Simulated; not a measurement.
Computed with an electronic-structure code, DFT PBE, scalar-relativistic, plane waves, PAW. All cells share a 420 eV cutoff and Γ-centred k meshes spaced at most about 0.3 Å⁻¹ (about 0.25 or finer for metals, 2π included). No spin polarisation.

All energies are static (0 K, no zero-point motion).

Compare these two cells of La3O2, each relaxed at this level.

A.

```yaml
crystal:
  lattice:
    - [3.68853, 0.00000, 0.00000]
    - [-1.84426, 3.19436, 0.00000]
    - [0.00000, 0.00000, 9.45815]
  atoms:
    - { symbol: La, position: [0.33333, 0.66667, 0.68572] }
    - { symbol: La, position: [0.66667, 0.33333, 0.31428] }
    - { symbol: La, position: [0.00000, 0.00000, 0.00000] }
    - { symbol: O, position: [0.33333, 0.66667, 0.14537] }
    - { symbol: O, position: [0.66667, 0.33333, 0.85463] }
```

B.

```yaml
crystal:
  lattice:
    - [3.09780, 1.78852, 3.21762]
    - [-3.09780, 1.78852, 3.21762]
    - [0.00000, -3.57703, 3.21762]
  atoms:
    - { symbol: La, position: [0.50000, 0.17272, 0.82729] }
    - { symbol: La, position: [0.82729, 0.50000, 0.17272] }
    - { symbol: La, position: [0.17272, 0.82729, 0.50000] }
    - { symbol: O, position: [0.32727, 0.32727, 0.32727] }
    - { symbol: O, position: [0.67273, 0.67273, 0.67273] }
```

Task: Which is lower in energy, and by how much?

Result: A is lower, by 258 meV/atom. A has space group P-3m1 (No. 164), 22.3 Å³/atom and no gap on its mesh; B has space group R32 (No. 155), 21.4 Å³/atom and no gap. Counting O atoms around La (those within 1.25 times the shortest such distance or 1.15 times the sum of covalent radii, 1.27 where that leaves under three; a slash parts the counts of unlike sites), A has La 3/6 and B has La 4. The lower one is the more open, so pressure narrows the difference. In A, La on a site of symmetry 3m is surrounded by 3 O at 2.66 Å; around La on a site of symmetry -3m lie 6 O at 2.53 Å; around O lie 6 La at 2.53–2.66 Å. In B, La has 4 O at 2.60–2.63 Å; O has 6 La at 2.60–2.63 Å. Both come from invented guesses. Checks on A: no imaginary mode on a 2×2×1 q mesh.

In P-3m1, R32 an odd number of electrons in the primitive cell allows no gap without spin; a larger cell or a magnetic state could open one. A magnetic state wasn't ruled out in cells without spin, among them P-3m1, R32. Cells relaxed within their symmetry can be saddle points.
